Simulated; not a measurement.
# SnO2 monolayer (1T): modes against uniaxial strain along a, the zigzag direction, with the width clamped, part 2 of 3

Aim: how do the optical modes of SnO2 monolayer (1T) shift and split under this strain?

DFT PBE, scalar-relativistic, plane waves, PAW; PAW set soft_1.

So far: Set-up; A rough relaxation first; Relaxation.

**4. Tight relaxation**

Phonons need small forces and stress, so the relaxation is finished with tight tolerances on 9×9×1 k points.

Contents of input.yaml:

```yaml
crystal:
  lattice:
    - [3.2272770113, 0.0, 0.0]
    - [-1.6136385057, 2.7949038768, 0.0]
    - [0.0, 0.0, 28.308]
  atoms:
    - { symbol: Sn, position: [0.0, 0.0, 0.3532570298] }
    - { symbol: O, position: [0.3333333333, 0.6666666667, 0.3889838098] }
    - { symbol: O, position: [0.6666666667, 0.3333333333, 0.3175302498] }
  periodic: [true, true, false]
kpoints:
  mp_grid: { grid: [9, 9, 1] }
hamiltonian:
  xc: pbe
  pseudopotentials: { kind: paw, paw: { folder: soft_1 } }
scf:
  occupations: { method: fixed }
output:
  forces: true
  stress: true
  eigenvalues: true
  write_density: true
  write_potential: true
  elf: true
  volumetric_format: npy
relax:
  adjacent_minimum: "off"
  f_tol: 0.001
  max_steps: 60
  cell: { stress_2d_tol: 0.002 }
```

Run with:

```console
> dft run input.yaml --threads 4 --pin off --max-ram 16384MiB --backend cpu --events-out ev --progress --plain --runs-dir out
```

Numbers of over 12 decimals in the logs are rounded to 6 here.

The log of the run:

```text
[...]
Crystal: 3 atoms, lattice volume = 255.336 Å³
Basis set: ecut = 420 eV, 5075 PW (Γ), exchange–correlation on 48×48×384 points (8 copies of the dense FFT grid, shifted against one another)
Bands: 17, of which v1, the nominal top of the filled ones, is band 13 counted from 1 (12 counted from 0)
Symmetry: 12 space group operations
[...]
k-points: 12 of 81
[...]
--- Relaxed structure (1 steps of the walk, 1 accepted, 1 SCFs on fresh bases) ---
[...]
cell:  # Å, volume = 255.3362 Å³
    - [3.227277, 2.8867585863781498e-11, 0.0]
    - [-1.613639, 2.794904, 0.0]
    - [0.0, 0.0, 28.308]
  atoms:
    - { symbol: Sn, position: [0.0, 0.0, 0.353257] }
    - { symbol: O, position: [0.333333, 0.666667, 0.388984] }
    - { symbol: O, position: [0.666667, 0.333333, 0.317530] }
[key lines of the parts left out:]
SCF converged after 9 iterations
Free energy (F): -7158.614062 eV
Fermi energy:    -8.325157 eV
P = ½ c Tr σ = -0.0014 N/m
```

Run time: 3 s. Hardware: 4 threads of Arm Neoverse V2, shared host; peak memory 0.51 GiB; 11 s of CPU time.

Little changed from the start: no atom moved by 0.005 Å and no cell edge by 0.1 %.

Valence density in the ac plane at fractional y = 0.000, with atoms of Sn within 0.2 Å of it. It is the smooth field of the valence electrons, not physical close to the nuclei.

Ten steps, logarithmic in the rise over the least value, from '_' (0.00 × 1e0 e/Å³) to '@' (9.12 × 1e0 e/Å³), each cell a mean:
```
__________________________________
__________________________________
__________________________________
__________________________________
__________________________________
__________________________________
__________________________________
__________________________________
__________________________________
__________________________________
__________________________________
__________________________________
__________________________________
__________________________________
++====--::::::--------::::::--====
@@@@%%##++----::::::::----++##%%@@
------::::::::::----::::::::::----
__________________________________
__________________________________
__________________________________
__________________________________
__________________________________
__________________________________
__________________________________
```
Columns run along a (3.2 Å), rows up along c (28.3 Å). Atoms in or near the plane, at fractional coordinates: Sn at (0.00, 0.35).

ELF in the ac plane at fractional y = 0.000, with atoms of Sn within 0.2 Å of it. It is the smooth field of the valence electrons, not physical close to the nuclei.

Values, 24 rows by 14 columns, each cell a mean:
```
0.00 0.00 0.00 0.00 0.00 0.00 0.00 0.00 0.00 0.00 0.00 0.00 0.00 0.00
0.00 0.00 0.00 0.00 0.00 0.00 0.00 0.00 0.00 0.00 0.00 0.00 0.00 0.00
0.00 0.00 0.00 0.00 0.00 0.00 0.00 0.00 0.00 0.00 0.00 0.00 0.00 0.00
0.00 0.00 0.00 0.00 0.00 0.00 0.00 0.00 0.00 0.00 0.00 0.00 0.00 0.00
0.00 0.00 0.00 0.00 0.00 0.00 0.00 0.00 0.00 0.00 0.00 0.00 0.00 0.00
0.00 0.00 0.00 0.00 0.00 0.00 0.00 0.00 0.00 0.00 0.00 0.00 0.00 0.00
0.00 0.00 0.00 0.00 0.00 0.00 0.00 0.00 0.00 0.00 0.00 0.00 0.00 0.00
0.00 0.00 0.00 0.00 0.00 0.00 0.00 0.00 0.00 0.00 0.00 0.00 0.00 0.00
0.00 0.00 0.00 0.00 0.00 0.00 0.00 0.00 0.00 0.00 0.00 0.00 0.00 0.00
0.00 0.00 0.00 0.00 0.00 0.00 0.00 0.00 0.00 0.00 0.00 0.00 0.00 0.00
0.00 0.00 0.00 0.00 0.00 0.00 0.00 0.00 0.00 0.00 0.00 0.00 0.00 0.00
0.00 0.00 0.00 0.00 0.00 0.00 0.00 0.00 0.00 0.00 0.00 0.00 0.00 0.00
0.00 0.00 0.00 0.00 0.00 0.00 0.01 0.01 0.01 0.00 0.00 0.00 0.00 0.00
0.01 0.01 0.02 0.03 0.08 0.14 0.19 0.20 0.18 0.12 0.07 0.03 0.02 0.01
0.13 0.14 0.15 0.18 0.27 0.42 0.50 0.53 0.50 0.39 0.25 0.17 0.14 0.14
0.02 0.03 0.09 0.17 0.19 0.19 0.21 0.21 0.21 0.19 0.19 0.16 0.08 0.03
0.12 0.13 0.13 0.16 0.27 0.42 0.51 0.53 0.50 0.39 0.24 0.15 0.13 0.13
0.01 0.01 0.01 0.02 0.05 0.10 0.14 0.15 0.13 0.09 0.05 0.02 0.01 0.01
0.00 0.00 0.00 0.00 0.00 0.00 0.00 0.00 0.00 0.00 0.00 0.00 0.00 0.00
0.00 0.00 0.00 0.00 0.00 0.00 0.00 0.00 0.00 0.00 0.00 0.00 0.00 0.00
0.00 0.00 0.00 0.00 0.00 0.00 0.00 0.00 0.00 0.00 0.00 0.00 0.00 0.00
0.00 0.00 0.00 0.00 0.00 0.00 0.00 0.00 0.00 0.00 0.00 0.00 0.00 0.00
0.00 0.00 0.00 0.00 0.00 0.00 0.00 0.00 0.00 0.00 0.00 0.00 0.00 0.00
0.00 0.00 0.00 0.00 0.00 0.00 0.00 0.00 0.00 0.00 0.00 0.00 0.00 0.00
```
Columns run along a (3.2 Å), rows up along c (28.3 Å). Atoms in or near the plane, at fractional coordinates: Sn at (0.00, 0.35).

Electrostatic potential energy in the ac plane at fractional y = 0.000, with atoms of Sn within 0.2 Å of it. With pseudopotentials it is smooth inside the atoms' cores, unlike the true potential.

Values in eV, 24 rows by 14 columns, each cell a mean:
```
  0   0   0   0   0   0   0   0   0   0   0   0   0   0
  0   0   0   0   0   0   0   0   0   0   0   0   0   0
  0   0   0   0   0   0   0   0   0   0   0   0   0   0
  0   0   0   0   0   0   0   0   0   0   0   0   0   0
  0   0   0   0   0   0   0   0   0   0   0   0   0   0
  0   0   0   0   0   0   0   0   0   0   0   0   0   0
  0   0   0   0   0   0   0   0   0   0   0   0   0   0
  0   0   0   0   0   0   0   0   0   0   0   0   0   0
  0   0   0   0   0   0   0   0   0   0   0   0   0   0
  0   0   0   0   0   0   0   0   0   0   0   0   0   0
  0   0   0   0   0   0   0   0   0   0   0   0   0   0
  0   0   0   0   0   0   0   0   0   0   0   0   0   0
  0   0   0   0   0   0   0   0   0   0   0   0   0   0
 -1  -1  -1  -1  -1   0   0   0   0   0  -1  -1  -1  -1
-13 -13 -12 -10  -7  -5  -4  -4  -4  -5  -8 -10 -12 -13
 -5  -9 -16 -19 -18 -11  -7  -6  -8 -12 -19 -19 -15  -8
-11 -11 -10  -8  -5  -4  -3  -3  -4  -4  -6  -8 -10 -11
 -1  -1  -1  -1   0   0   0   0   0   0   0  -1  -1  -1
  0   0   0   0   0   0   0   0   0   0   0   0   0   0
  0   0   0   0   0   0   0   0   0   0   0   0   0   0
  0   0   0   0   0   0   0   0   0   0   0   0   0   0
  0   0   0   0   0   0   0   0   0   0   0   0   0   0
  0   0   0   0   0   0   0   0   0   0   0   0   0   0
  0   0   0   0   0   0   0   0   0   0   0   0   0   0
```
Columns run along a (3.2 Å; values clipped at the 3rd and 97th percentile), rows up along c (28.3 Å). Atoms in or near the plane, at fractional coordinates: Sn at (0.00, 0.35).

The largest force component left is 0.42 meV/Å, within the tolerances set.

**5. Zone-centre response at rest**

The force constants come from the linear response of the density to a displacement.

The modes at rest are the reference of the series.

input.yaml, the sections that differ from step 4:

```yaml
output:
  eigenvalues: true
phonons:
  method: dfpt
# crystal, kpoints, hamiltonian, scf: as in step 4
# relax: removed
```

The log of the run:

```text
Warning: crystal.symmetry: narrowed to the stabiliser of the run's FFT grids — unitary ops 12 → 6. A phonons.method: dfpt run fills in the rows of the dynamical matrix that it does not solve by its symmetry operations, which is exact only for operations that map its FFT grids onto themselves: filled in by any other, the frequencies could depend on the order in which like atoms are typed, or, by more than the grids' own error, on where the crystal sits among the grids' points. Excluded: 6 operations. The run can therefore solve more perturbations, solve them on more k-points, or both, and cost more. [rest of the remark cut]
[...]
Crystal: 3 atoms, lattice volume = 255.336 Å³
Basis set: ecut = 420 eV, 5075 PW (Γ), exchange–correlation on 48×48×384 points (8 copies of the dense FFT grid, shifted against one another)
Bands: 17, of which v1, the nominal top of the filled ones, is band 13 counted from 1 (12 counted from 0)
Symmetry: 12 space group operations
k-points: 25 of 81 (irreducible under 2 space group operations, time reversal used)
[...]
SCF iter   1: F=—  HF=-7161.561638 eV  |F-HF|=—  |Δ(HF+E_count)|=         —  Δρ=6.25e-2  dr2=1.06e1  ethr=3.10e-3  ⟨swp⟩=7.3  Hψ=2584  notcnv=0  defer=43
[...]
SCF iter  10: F=-7158.614062 eV  HF=-7158.614062 eV  |F-HF|=1.36e-11  |Δ(HF+E_count)|=  1.59e-10  Δρ=5.89e-8  dr2=3.14e-12  ethr=1.00e-12  ⟨swp⟩=25.1  Hψ=5154  notcnv=0
SCF 1 converged in 10 iterations: F = -7158.614062 eV  dr2 = 3.14e-12
[...]
DFPT response loops at Γ: preconditioner auto → none (the input reference at scf.mixing.eps_inf says where Resta's filter doesn't serve); β = 0.50; Broyden in place of MSR1
SCF converged after 10 iterations
Free energy (F): -7158.614062 eV
[...]
Internal energy: -7158.614062 eV  (E = F + TS)
E sigma→0 (E₀):  -7158.614062 eV
Fermi energy:    -8.325157 eV
[...]
--- Band table (eV; the first three rows and the last of 25) ---
  k-point 0: bands = [... 9 lower, -9.4739, -9.0372, -9.0372, -8.8768, -5.7053, -2.5570, -0.2211, -0.2086]
  k-point 1: bands = [... 9 lower, -9.7819, -9.3346, -8.9013, -8.6206, -5.1253, -2.1376, -0.0420, 0.0377]
  k-point 2: bands = [... 9 lower, -10.3243, -9.5471, -8.7747, -8.4941, -4.0110, -1.3569, 0.3685, 0.7739]
  k-point 24: bands = [... 9 lower, -11.1763, -9.9291, -8.8510, -8.3252, -2.6569, 0.2801, 0.6943, 2.4808]
--- Phonons (Γ-DFPT): 6 representative perturbations + reference, on 25 of 81 k-points (Σ response iterations 26) ---
  ASR residual: 2.334e-4 → 0.000e0 eV/Å²; symmetrization residual: 4.130e-5 eV/Å²
  The last average, over the group as it would stand without the narrowing to the FFT grids, took up to 9.927e-7 eV/Å² of the zone centre's force constants
  ASR residual per site (eV/Å²): 2.33e-4 3.91e-5 3.81e-5
  Γ frequencies (cm⁻¹): 0.00 0.00 0.00 381.13 381.13 429.94 429.94 474.14 524.32
  non-analytic LO–TO correction: not included (Born effective charges unavailable; polar crystals: no LO–TO splitting at Γ)
```

Elapsed: 18 s, on 4 threads; peak memory 0.8 GiB; 66 s of CPU time.

Numbers from this step:

| Property | Result |
| --- | --- |
| sum-rule residual before enforcement | 2.33e-4 eV/Å² |
| point group | -3m |
| highest optical mode at the zone centre (no LO-TO term) | 524.3 cm⁻¹ |
| lowest optical zone-centre mode | 381.1 cm⁻¹ |

Without the LO-TO term. Patterns of degenerate modes are one choice out of their space. Modes at Γ, with each element's share of the kinetic energy:

```csv
mode,frequency (cm⁻¹),symmetry,Sn %,O %
1,0.0,acoustic,79,21
2,0.0,acoustic,79,21
3,0.0,acoustic,79,21
4,381.1,Eu,21,79
5,381.1,Eu,21,79
6,429.9,Eg,0,100
7,429.9,Eg,0,100
8,474.1,A1g,0,100
9,524.3,A2u,21,79
```

Displacements in mode 5 (381.1 cm⁻¹), the largest set to 1:
```
Sn1 -0.27  0.00  0.00
O2   1.00  0.00  0.00
O3   1.00  0.00  0.00
```

Displacements in mode 7 (429.9 cm⁻¹), the largest set to 1:
```
Sn1  0.00  0.00  0.00
O2   1.00  0.00  0.00
O3  -1.00  0.00  0.00
```

Before it was imposed, the acoustic sum rule was missed by 2.3e-4 eV/Å². Small misses are needed for a sound result but don't prove that mesh and cutoff are converged. The lowest optical mode is real, 381 cm⁻¹.

**6. A member of the series: uniaxial strain of +5 % along a, the zigzag direction, with the width clamped**

The cell takes a uniaxial strain of +5 % along a, the zigzag direction, with the width clamped. The cell is held, and the atoms relax in it.

input.yaml, the sections that differ from step 5:

```yaml
crystal:
  lattice:
    - [3.3886408618, 0.0, 0.0]
    - [-1.6943204309, 2.7949038768, 0.0]
    - [0.0, 0.0, 28.308]
  atoms:
    - { symbol: Sn, position: [0.0, 0.0, 0.3532570298] }
    - { symbol: O, position: [0.3329801142, 0.6659602284, 0.3880068082] }
    - { symbol: O, position: [0.6670198858, 0.3340397716, 0.3185072514] }
  periodic: [true, true, false]
output:
  forces: true
  stress: true
  eigenvalues: true
relax:
  adjacent_minimum: "off"
  f_tol: 0.001
  max_steps: 60
# kpoints, hamiltonian, scf: as in step 5
# phonons: removed
```

The log of the run:

```text
[...]
--- Relaxed structure (5 steps of the walk, 4 accepted, 0 SCFs on fresh bases) ---
  F+E_penalty+E_count = -7158.53424242 eV   max|allowed force component| = 5.140e-5 eV/Å
  cell:  # Å, volume = 268.1030 Å³
    - [3.3886408618, 0.0, 0.0]
    - [-1.6943204309, 2.7949038768, 0.0]
    - [0.0, 0.0, 28.308]
  atoms:
    - { symbol: Sn, position: [0.0, 0.0, 0.3532570298] }
    - { symbol: O, position: [0.332733, 0.665467, 0.387777] }
    - { symbol: O, position: [0.667267, 0.334533, 0.318737] }
[key lines of the parts left out:]
SCF converged after 5 iterations
Free energy (F): -7158.534242 eV
Fermi energy:    -8.057607 eV
P = ½ c Tr σ = -3.4997 N/m
```

It took 9.9 s on 4 threads; peak memory 0.54 GiB.

The steps of the relaxation:

```
step  energy less that of the first step (eV)  largest force component (eV/Å)
   1                                   0.0000                          0.0786
   2                                  -0.0005                          0.0107
   3                                  -0.0005                          0.0040
   4                                  -0.0005                          0.0044
   5                                  -0.0005                          0.0001
```

Relaxation step 4 was tried and not accepted.

The run keeps the 4 symmetry operations that it works with, so distortions that break them were not tested.

Final coordinates:

```xyz
3
Lattice="3.3886 0.0000 0.0000 -1.6943 2.7949 0.0000 0.0000 0.0000 28.3080" Properties=species:S:1:pos:R:3
Sn    0.0000    0.0000   10.0000
O     0.0000    1.8599   10.9772
O     1.6943    0.9350    9.0228
```

This step gave:

- gap on the k-mesh: 2.158 eV
- area per atom: 3.157 Å²

The largest force component left is 0.051 meV/Å.

**7. Zone-centre modes of the member: uniaxial strain of +5 % along a, the zigzag direction, with the width clamped**

The zone-centre modes follow for uniaxial strain of +5 % along a, the zigzag direction, with the width clamped.

input.yaml, the sections that differ from step 6:

```yaml
crystal:
  lattice:
    - [3.3886408618, 0.0, 0.0]
    - [-1.6943204309, 2.7949038768, 0.0]
    - [0.0, 0.0, 28.308]
  atoms:
    - { symbol: Sn, position: [0.0, 0.0, 0.3532570298] }
    - { symbol: O, position: [0.3327333773, 0.6654667546, 0.3877774562] }
    - { symbol: O, position: [0.6672666227, 0.3345332454, 0.3187366034] }
  periodic: [true, true, false]
output:
  eigenvalues: true
phonons:
  method: dfpt
# kpoints, hamiltonian, scf: as in step 6
# relax: removed
```

The log of the run:

```text
[...]
Crystal: 3 atoms, lattice volume = 268.103 Å³
Basis set: ecut = 420 eV, 5335 PW (Γ), exchange–correlation on 48×48×384 points (8 copies of the dense FFT grid, shifted against one another)
Bands: 17, of which v1, the nominal top of the filled ones, is band 13 counted from 1 (12 counted from 0)
Symmetry: 4 space group operations
k-points: 25 of 81 (irreducible under 2 space group operations, time reversal used)
[...]
SCF iter   1: F=—  HF=-7161.558693 eV  |F-HF|=—  |Δ(HF+E_count)|=         —  Δρ=6.14e-2  dr2=1.09e1  ethr=3.10e-3  ⟨swp⟩=7.6  Hψ=2557  notcnv=0  defer=47
[...]
SCF iter  10: F=-7158.534242 eV  HF=-7158.534242 eV  |F-HF|=4.55e-12  |Δ(HF+E_count)|=  2.84e-10  Δρ=1.13e-7  dr2=1.55e-11  ethr=1.00e-12  ⟨swp⟩=24.3  Hψ=5041  notcnv=0
SCF 1 converged in 10 iterations: F = -7158.534242 eV  dr2 = 1.55e-11
[...]
SCF converged after 10 iterations
Free energy (F): -7158.534242 eV
[...]
Internal energy: -7158.534242 eV  (E = F + TS)
E sigma→0 (E₀):  -7158.534242 eV
Fermi energy:    -8.057607 eV
[...]
--- Band table (eV; the first three rows and the last of 25) ---
  k-point 0: bands = [... 9 lower, -9.3360, -9.0529, -8.9081, -8.6293, -5.9000, -2.6294, -0.2396, -0.1996]
  k-point 1: bands = [... 9 lower, -9.7398, -9.2180, -8.8507, -8.3437, -5.3132, -2.2940, -0.0710, 0.0473]
  k-point 2: bands = [... 9 lower, -10.3439, -9.3002, -8.6994, -8.2140, -4.2176, -1.6858, 0.3222, 0.7719]
  k-point 24: bands = [... 9 lower, -10.8361, -9.7380, -8.5761, -8.0576, -2.8686, -0.0337, 0.7874, 2.3255]
[...]
ASR residual: 1.673e-4 → 0.000e0 eV/Å²; symmetrization residual: 8.552e-6 eV/Å²
[...]
ASR residual per site (eV/Å²): 1.67e-4 1.39e-4 1.37e-4
  Γ frequencies (cm⁻¹): 0.00 0.00 0.00 317.13 377.15 409.47 430.23 458.46 499.04
[...]
```

It took 32 s on 4 threads; peak memory 0.81 GiB; 1.9 min of CPU time.

Numbers from this step:

```
sum-rule residual before enforcement                    : 1.67e-4 eV/Å²
point group                                             : 2/m
highest optical mode at the zone centre (no LO-TO term) : 499.0 cm⁻¹
lowest optical zone-centre mode                         : 317.1 cm⁻¹
```

Without the LO-TO term. Patterns of degenerate modes are one choice out of their space. Modes at Γ, with each element's share of the kinetic energy:

```csv
mode,frequency (cm⁻¹),symmetry,Sn %,O %
1,0.0,acoustic,79,21
2,0.0,acoustic,79,21
3,0.0,acoustic,79,21
4,317.1,Au,21,79
5,377.1,Bu,21,79
6,409.5,Bg,0,100
7,430.2,Ag,0,100
8,458.5,Ag,0,100
9,499.0,Bu,21,79
```

Displacements in mode 4 (317.1 cm⁻¹), the largest set to 1:
```
Sn1 -0.27  0.00  0.00
O2   1.00  0.00  0.00
O3   1.00  0.00  0.00
```

Displacements in mode 9 (499.0 cm⁻¹), the largest set to 1:
```
Sn1  0.00 -0.07 -0.27
O2   0.00  0.26  1.00
O3   0.00  0.26  1.00
```

The lowest optical mode is real, 317 cm⁻¹, and the highest lies at 499.0 cm⁻¹.

Between step 5 and this run (strain 5 %) the value for the highest optical mode at the zone centre (no LO-TO term) moves from 524 cm⁻¹ to 499 cm⁻¹ (-5 %).

**8. A member of the series: uniaxial strain of -3 % along a, the zigzag direction, with the width clamped**

The cell takes a uniaxial strain of -3 % along a, the zigzag direction, with the width clamped. The cell is held, and the atoms relax in it.

input.yaml, the sections that differ from step 7:

```yaml
crystal:
  lattice:
    - [3.130458701, 0.0, 0.0]
    - [-1.5652293505, 2.7949038768, 0.0]
    - [0.0, 0.0, 28.308]
  atoms:
    - { symbol: Sn, position: [0.0, 0.0, 0.3532570298] }
    - { symbol: O, position: [0.3330668555, 0.6661337111, 0.3895096912] }
    - { symbol: O, position: [0.6669331445, 0.3338662889, 0.3170043684] }
  periodic: [true, true, false]
output:
  forces: true
  stress: true
  eigenvalues: true
relax:
  adjacent_minimum: "off"
  f_tol: 0.001
  max_steps: 60
# kpoints, hamiltonian, scf: as in step 7
# phonons: removed
```

The log of the run:

```text
[...]
Crystal: 3 atoms, lattice volume = 247.676 Å³
Basis set: ecut = 420 eV, 4835 PW (Γ), exchange–correlation on 48×48×384 points (8 copies of the dense FFT grid, shifted against one another)
Bands: 17, of which v1, the nominal top of the filled ones, is band 13 counted from 1 (12 counted from 0)
Symmetry: 4 space group operations
[...]
--- Relaxed structure (4 steps of the walk, 4 accepted, 0 SCFs on fresh bases) ---
  F+E_penalty+E_count = -7158.57971053 eV   max|allowed force component| = 8.333e-5 eV/Å
  cell:  # Å, volume = 247.6761 Å³
    - [3.130458701, 0.0, 0.0]
    - [-1.5652293505, 2.7949038768, 0.0]
    - [0.0, 0.0, 28.308]
  atoms:
    - { symbol: Sn, position: [0.0, 0.0, 0.353257] }
    - { symbol: O, position: [0.332822, 0.665644, 0.389780] }
    - { symbol: O, position: [0.667178, 0.334356, 0.316734] }
[key lines of the parts left out:]
SCF converged after 5 iterations
Free energy (F): -7158.579711 eV
Fermi energy:    -8.462716 eV
P = ½ c Tr σ = 2.6689 N/m
```

Run time: 7.6 s. Hardware: 4 threads; peak memory 0.53 GiB; 28 s of CPU time.

(Part 2 of 3 ends here.)

[Logs are printed without paths, hosts, clocks, repeated set-up lines and the standing remarks that a program may print on its own settings, such as how far it seeks lower states.]

[Hosts, paths, dates, database ids (printed as entryN), source tags and the programs' standing remarks are cut or masked in the printed files.]
